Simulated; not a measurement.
## 6 guesses for Ge₅W and where they end

Computed with DFT PBE, scalar-relativistic, plane waves, PAW. Settings: cutoff 420 eV, Γ-centred meshes spaced at most about 0.3 Å⁻¹, and about 0.25 Å⁻¹ or finer for metals (2π included), Gaussian smearing. No spin polarisation in the final relaxations.

Each guess was relaxed in cell and atoms at zero pressure, within the symmetry of its start. All energies are static (0 K, no zero-point motion). Coordination counts Ge atoms around W (those within 1.25 times the shortest such distance or 1.15 times the sum of covalent radii; a plus sign parts nearer from farther groups; the shortest distance is added where it is long for a bond).

| guess | made from | start group | V start (Å³/atom) | end group | V end (Å³/atom) | coordination at the end | gap on mesh (eV) | E over the lowest end (meV/atom) |
| --- | --- | --- | --- | --- | --- | --- | --- | --- |
| 1 | CeIr5 type | P6/mmm | 19.5 | P6/mmm | 19.2 | W 6 | 0 | 636 |
| 2 | random cell | F-43m | 23.1 | F-43m | 31.8 | W 4 | 0 | 874 |
| 3 | BaSn5 type | P6/mmm | 19.6 | P6/mmm | 17.5 | W 2+12 | 0 | 180 |
| 4 | LuCu5 type | F-43m | 18.4 | ? | ? | ? | ? | ? |
| 5 | Hf5Pb type | P4/mmm | 20.1 | P4/mmm | 17.5 | W 10 | 0 | 0 |
| 6 | random cell | P4/mmm | 19.7 | P4/mmm | 21.8 | W 8 from 3.4 Å | 0 | 1042 |

Guess 4 as it starts:

```yaml
crystal:
  lattice:
    - [0.00000, 3.80472, 3.80472]
    - [3.80472, 0.00000, 3.80472]
    - [3.80472, 3.80472, 0.00000]
  atoms:
    - { symbol: Ge, position: [0.12500, 0.62500, 0.62500] }
    - { symbol: Ge, position: [0.62500, 0.62500, 0.62500] }
    - { symbol: Ge, position: [0.62500, 0.12500, 0.62500] }
    - { symbol: Ge, position: [0.62500, 0.62500, 0.12500] }
    - { symbol: Ge, position: [0.25000, 0.25000, 0.25000] }
    - { symbol: W, position: [0.00000, 0.00000, 0.00000] }
```

Question: Predict the end of this guess and its energy over the lowest end.

Answer: It ends in space group F-43m (No. 216), with a = 7.569 Å, 18.1 Å³/atom and no gap. It lies 0.50 eV/atom over the lowest end, above guess 3 and below guess 1. Counting Ge atoms around W, this end has W 16 and the lowest (guess 5) has W 10.

```cif
data_structure
_symmetry_space_group_name_H-M 'F-43m'
_symmetry_Int_Tables_number 216
_cell_length_a 7.5688
_cell_length_b 7.5688
_cell_length_c 7.5688
_cell_angle_alpha 90.000
_cell_angle_beta 90.000
_cell_angle_gamma 90.000
_cell_volume 433.59
loop_
_atom_site_label
_atom_site_type_symbol
_atom_site_symmetry_multiplicity
_atom_site_Wyckoff_symbol
_atom_site_fract_x
_atom_site_fract_y
_atom_site_fract_z
_atom_site_occupancy
Ge1 Ge 16 e 0.62571 0.12571 0.12571 1
Ge2 Ge 4 c 0.25000 0.25000 0.25000 1
W1 W 4 a 0.00000 0.00000 0.00000 1
```

Energies over the elements count from the elements' standard structures at the same level, with no fitted energy shifts.

Question: Is the lowest end bound against the elements?

Answer: No: its formation energy is +0.30 eV/atom. The separate elements lie lower, so it is unstable against them.

Spin–orbit coupling, which can matter for W, is left out. A magnetic state wasn't ruled out in cells without spin, among them P4/mmm at 21.8 Å³/atom. Cells relaxed within their symmetry can be saddle points. A lower structure may well exist outside this small set. Some candidate types were left out of the draw beforehand, so a known form may be missing.

Time and hardware: 6 of the runs behind this (PBE cell relaxation; inputs of 6 atoms) took 54 s to 12 min of wall time each (median 2.4 min), on one thread of Intel Xeon at 2.7 GHz. Launch command: `dft run input.yaml --threads 1 --pin off --max-ram 2560MiB --backend cpu --events-out ev --progress --plain --runs-dir out`. The hosts were shared, so the times are rough. The program was a development build.
